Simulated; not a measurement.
**Relaxing LaAs (CsCl-type structure)**

Computed with an electronic-structure code (plane waves, PAW, 500 eV cutoff): r²SCAN, scalar-relativistic, no spin polarisation, Γ-centred 10×10×10 mesh, 0.05 eV Gaussian smearing; PAW files: the program's generated set soft_2.

This is a trial structure; measured cells of the compound in the Crystallography Open Database are in space group Fm-3m (rock salt).

Starting cell:

```yaml
crystal:
  lattice:
    - [3.64530, 0.00000, 0.00000]
    - [0.00000, 3.64530, 0.00000]
    - [0.00000, 0.00000, 3.64530]
  atoms:
    - { symbol: La, position: [0.00000, 0.00000, 0.00000] }
    - { symbol: As, position: [0.50000, 0.50000, 0.50000] }
```

The first steps of the search for zero pressure:

```tsv
run	level	k-mesh	kind	V (Å³/atom)	P (GPa)	gap on the mesh (eV)
1	PBE, 420 eV	6×6×6	fixed cell	24.22	6.3	metal
```

(1) At which volume does r²SCAN reach zero pressure?

Answer:

(1) 26.22 Å³/atom, about 8.3 % over the start.

The steps that followed:

```tsv
run	level	k-mesh	kind	V (Å³/atom)	P (GPa)	E − E(final) (meV/atom)	gap on the mesh (eV)
2	PBE, 420 eV	6×6×6	fixed cell	25.23	2.8	–	metal
3	PBE, 420 eV	6×6×6	fixed cell	26.27	-0.1	–	metal
4	r²SCAN	10×10×10	fixed cell	26.27	-0.1	0.0	metal
5	r²SCAN	10×10×10	fixed cell	26.16	0.2	0.0	metal
6	r²SCAN	10×10×10	fixed cell	26.22	0.0	0.0	metal
```

The final structure (symmetry read at 0.01 Å). It takes space group Pm-3m (No. 221, cubic). The conventional cell has a = 3.743 Å, b = 3.743 Å, c = 3.743 Å, α = 90.00°, β = 90.00°, γ = 90.00°. La (site symmetry m-3m) has 8 As at 3.24 Å as nearest neighbours. Around As (site symmetry m-3m) lie 8 La at 3.24 Å. (Shells end 15 % past the nearest neighbour.)

```tsv
atom	site	symmetry	x	y	z
La	1a	m-3m	0.0000	0.0000	0.0000
As	1b	m-3m	0.5000	0.5000	0.5000
```

At the final geometry the gap, band path included, is zero (metallic). The equation of state gives B0 = 71 GPa and B0′ = 4.2. The runs in the table took roughly 0.5 core-minutes.

**Why it comes out so.**

Formal charges La³⁺, As³⁻ balance and leave closed shells on every ion, yet the run finds no gap: the anions' valence bands overlap the cations' empty bands by 0.5 eV on the mesh. A better functional would shrink the overlap, but with one this large it would likely leave a semimetal or metal.

Bader charges against formal ones: La +1.57 (+3), As −1.57 (−3). The cations give up 52 % of the formal charge; Bader charges stay under formal ones because the anions' density reaches into the cations' basins, the more so the higher the formal charge and the softer the anion.

For elements this heavy, spin–orbit coupling would shift levels and gaps; it isn't included here. A displaced or strained copy of the relaxed cell lay 0.5 meV/atom lower, so on this mesh the structure isn't a minimum; in a metal a finer mesh can change so small a difference.

Hardware used for the timed run behind this: 2 threads of Arm Neoverse V1. The host was shared, and the program was a development build.
